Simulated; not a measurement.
# In4P3N (ordering on wurtzite): the band gap by level of theory

All numbers come from an electronic-structure code. All values are calculated for a non-magnetic cell, which may be hypothetical.

In4P3N as one 8-atom ordering (P3m1) on the wurtzite lattice, relaxed with r2SCAN. The symmetry is P3m1 (No. 156, trigonal); a = 4.020 Å, c = 13.194 Å in the conventional setting, 23.08 Å³ an atom. N is surrounded by 4 In at 2.17–2.38 Å; P is surrounded by 4 In at 2.51–2.55 Å; P is surrounded by 4 In at 2.50–2.56 Å; In is surrounded by 1 N at 2.17 Å and 3 P at 2.51 Å; In is surrounded by 4 P at 2.50–2.55 Å; In is surrounded by 4 P at 2.51–2.55 Å; In is surrounded by 3 N at 2.38 Å and 1 P at 2.56 Å.

```cif
data_structure
_symmetry_space_group_name_H-M 'P3m1'
_symmetry_Int_Tables_number 156
_cell_length_a 4.0200
_cell_length_b 4.0200
_cell_length_c 13.1941
_cell_angle_alpha 90.000
_cell_angle_beta 90.000
_cell_angle_gamma 120.000
_cell_volume 184.66
loop_
_atom_site_label
_atom_site_type_symbol
_atom_site_symmetry_multiplicity
_atom_site_Wyckoff_symbol
_atom_site_fract_x
_atom_site_fract_y
_atom_site_fract_z
_atom_site_occupancy
N1 N 1 c 0.66667 0.33333 0.00047 1
P1 P 1 c 0.66667 0.33333 0.49882 1
P2 P 1 b 0.33333 0.66667 0.76360 1
P3 P 1 b 0.33333 0.66667 0.23453 1
In1 In 1 c 0.66667 0.33333 0.83614 1
In2 In 1 c 0.66667 0.33333 0.30540 1
In3 In 1 b 0.33333 0.66667 0.57067 1
In4 In 1 b 0.33333 0.66667 0.04039 1
```

Relaxed lattice by functional, symmetry kept:
```csv
functional,k mesh,a (Å),c (Å),volume (Å³/atom)
PBE,12×12×2,4.059,13.313,23.74
r2SCAN,6×6×2,4.020,13.194,23.08
```

Band edges at fixed r2SCAN geometry:
```json
{"level": "PBE", "k mesh": "12×12×2", "gap (eV)": "none (overlap 0.06)", "kind": "–", "edges": "–", "least direct gap (eV)": "–", "rough cost": "60 core-seconds"}
{"level": "PBE+SOC", "k mesh": "12×12×2", "gap (eV)": "none (overlap 0.04)", "kind": "–", "edges": "–", "least direct gap (eV)": "–", "rough cost": "6 core-minutes"}
{"level": "r2SCAN", "k mesh": "12×12×2", "gap (eV)": "0", "kind": "–", "edges": "–", "least direct gap (eV)": "–", "rough cost": "80 core-seconds"}
```
All runs use a smearing of 0.02 eV.
Wave cutoffs: 420 eV, 500 eV (r2SCAN).
Points off the special ones are mesh points or PBE's searched band edges, reused at the other levels.
Costs come from shared machines and give only the order; PBE's includes the band path. The runs had 4 threads of Arm Neoverse V2, on a shared host.

With r2SCAN the gap closes, the bands meeting at Γ. With PBE+SOC the bands overlap by 0.04 eV (counted from 1, band 72 peaks at A and band 73 bottoms out at Γ–M (0.17 of the way from Γ)): no gap.

No level opens a gap, but no hybrid is among them, and semilocal functionals can close a real gap.

Only the levels marked +SOC include spin-orbit coupling.
